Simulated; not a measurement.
Cu Kα1 powder pattern (kinematic, no thermal factors).
| 2θ (°) | relative intensity |
| --- | --- |
| 18.15 | 57 |
| 26.93 | 37 |
| 32.66 | 100 |
| 36.77 | 18 |
| 38.45 | 89 |
| 42.83 | 29 |
| 46.16 | 85 |
| 54.25 | 24 |
| 55.51 | 30 |
| 56.47 | 6 |
| 58.90 | 12 |
| 62.75 | 8 |
| 63.64 | 7 |
| 65.91 | 27 |
| 68.44 | 12 |
| 70.39 | 13 |
| 74.99 | 40 |
| 78.22 | 2 |
| 82.38 | 10 |
| 83.18 | 8 |
| 84.50 | 14 |
| 85.24 | 4 |
| 88.61 | 2 |
| 89.41 | 7 |

The pattern is computed from a structure relaxed with DFT PBE, scalar-relativistic, plane waves, PAW. No spin polarisation. Its elements are Ni, Pt, Si.

Problem. Give the structure.

Solution. Si2NiPt.
Space group P4mm (No. 99). a = 3.308 Å, b = 3.308 Å, c = 4.885 Å, α = 90.00°, β = 90.00°, γ = 90.00°
```json
{"atom": "Si", "site": "1b", "symmetry": "4mm", "x": "0.5000", "y": "0.5000", "z": "0.8354"}
{"atom": "Si", "site": "1a", "symmetry": "4mm", "x": "0.0000", "y": "0.0000", "z": "0.1497"}
{"atom": "Ni", "site": "1a", "symmetry": "4mm", "x": "0.0000", "y": "0.0000", "z": "0.6754"}
{"atom": "Pt", "site": "1b", "symmetry": "4mm", "x": "0.5000", "y": "0.5000", "z": "0.3394"}
```

A pattern alone doesn't exclude other cells with like lines; this is the one computed.

The cell was found from a structure generator's guess, not taken from experiment.

Wall-clock times with 4 atoms in the input, where recorded: PBE single point, 39 s; PBE cell relaxation, 64 s. They ran on 4 threads of Intel Xeon at 2.7 GHz. Launch command: `dft run input.yaml --threads 4 --pin off --max-ram 8192MiB --backend cpu --events-out ev --progress --plain --runs-dir out`. Each time covers all that its run computed. The hosts were shared, so the times are rough. The program was a development build.
